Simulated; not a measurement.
**NiO, rocksalt type: one geometry, two states**

Aim: solve NiO, rocksalt type (a borrowed structure type, volume estimated) from each of its saved states, at one geometry and mesh, and see which is lowest and how they differ.

All numbers below are computed with an electronic-structure code (DFT, PBE, plane waves, PAW).

## (1) The system as given

Symmetry: Fm-3m, No. 225, cubic system. Conventional cell: a = 4.182 Å, b = 4.182 Å, c = 4.182 Å, α = 90.00°, β = 90.00°, γ = 90.00°. Around Ni (site symmetry m-3m) lie 6 O at 2.09 Å. Around O (site symmetry m-3m) lie 6 Ni at 2.09 Å.

Its coordinates follow in the input file.

The states: A, Ni1 up, Ni2 down (collinear spin); B, Ni1 up, Ni2 up (collinear spin). Each run reads its own saved solution as saved_state.

## (2) State A: the run

input.yaml

```yaml
crystal:
  lattice:
    - [4.18249684, 2.09124842, 2.09124842]
    - [2.09124842, 4.18249684, 2.09124842]
    - [2.09124842, 2.09124842, 4.18249684]
  atoms:
    - { symbol: Ni, position: [0.0, 0.0, 0.0], spin: 2.0 }
    - { symbol: Ni, position: [0.5, 0.5, 0.5], spin: -2.0 }
    - { symbol: O, position: [0.25, 0.25, 0.25] }
    - { symbol: O, position: [0.75, 0.75, 0.75] }
kpoints:
  mp_grid: { grid: [7, 7, 7], shift: [0, 0, 0] }
  band_path:
    path:
      - [0.0, 0.0, 0.0]
      - [0.5, 1.0, 0.5]
      - [0.875, 1.25, 0.875]
      - [1.125, 1.125, 0.75]
      - [0.0, 0.0, 0.0]
      - [1.0, 1.0, 1.0]
      - [1.0, 1.25, 0.75]
      - [0.5, 1.0, 0.5]
    npoints: 8
magnetization:
  spin_polarized: true
scf:
  occupations: { method: gaussian, width: 0.0167 }
  lower_state_search: "off"
  max_iter: 200
hamiltonian:
  pseudopotentials: { kind: paw }
  xc: pbe
basis:
  ecutwfc: 420
  fft_grid_basis: typed
output:
  forces: true
  stress: true
  eigenvalues: true
  bader: true
  populations: true
  elf: true
  write_potential: true
  volumetric_format: npy
  dos:
    e_range: [-12, 8]
    de: 0.05
    projected: { site_lists: { Ni: [Ni], O: [O] } }
checkpoint:
  read: saved_state
```

## (4) State B: the run

input.yaml, as its differences from that of step 2:

```diff
@@ -7,3 +7,3 @@
     - { symbol: Ni, position: [0.0, 0.0, 0.0], spin: 2.0 }
-    - { symbol: Ni, position: [0.5, 0.5, 0.5], spin: -2.0 }
+    - { symbol: Ni, position: [0.5, 0.5, 0.5], spin: 2.0 }
     - { symbol: O, position: [0.25, 0.25, 0.25] }
@@ -12,13 +12,2 @@
   mp_grid: { grid: [7, 7, 7], shift: [0, 0, 0] }
-  band_path:
-    path:
-      - [0.0, 0.0, 0.0]
-      - [0.5, 1.0, 0.5]
-      - [0.875, 1.25, 0.875]
-      - [1.125, 1.125, 0.75]
-      - [0.0, 0.0, 0.0]
-      - [1.0, 1.0, 1.0]
-      - [1.0, 1.25, 0.75]
-      - [0.5, 1.0, 0.5]
-    npoints: 8
 magnetization:
```

(Steps that only read results are left out.)

**Question.** What will these runs give? Wanted: for each run, free energy; largest site moment; size of the net moment; gap; pressure; largest force.

**Answer**, as computed:

| state | free energy (meV/atom) | largest site moment (μB) | size of the net moment (μB/cell) | gap (eV) | pressure (GPa) | largest force (eV/Å) | SCF cycles |
| --- | --- | --- | --- | --- | --- | --- | --- |
| A | 0.0 | 1.37 | 0.00 | 0.98 | 1.4 | 0.00 | 12 |
| B | 133.4 | 1.43 | 3.55 | metal | 4.5 | 0.00 | 10 |

What this shows: State A lies lowest, 133.4 meV per atom under state B. They differ in kind: A is gapped, B is a metal. At the same volume their pressures differ by 3.1 GPa. Every run converged, so convergence alone does not show that a state is the lowest.

Limits of this run: a 3d oxide or halide that comes out metallic without a U or exact exchange, which may be an insulator in nature; gaps of Fe, Co and Ni magnets can come out low on these datasets; the k mesh is coarse for a cell without a gap.

Of two timed runs behind this (inputs of 4 atoms), the shorter needed 30 s of wall time and the longer 36 s, on one thread (processor not recorded). The program was a development build.
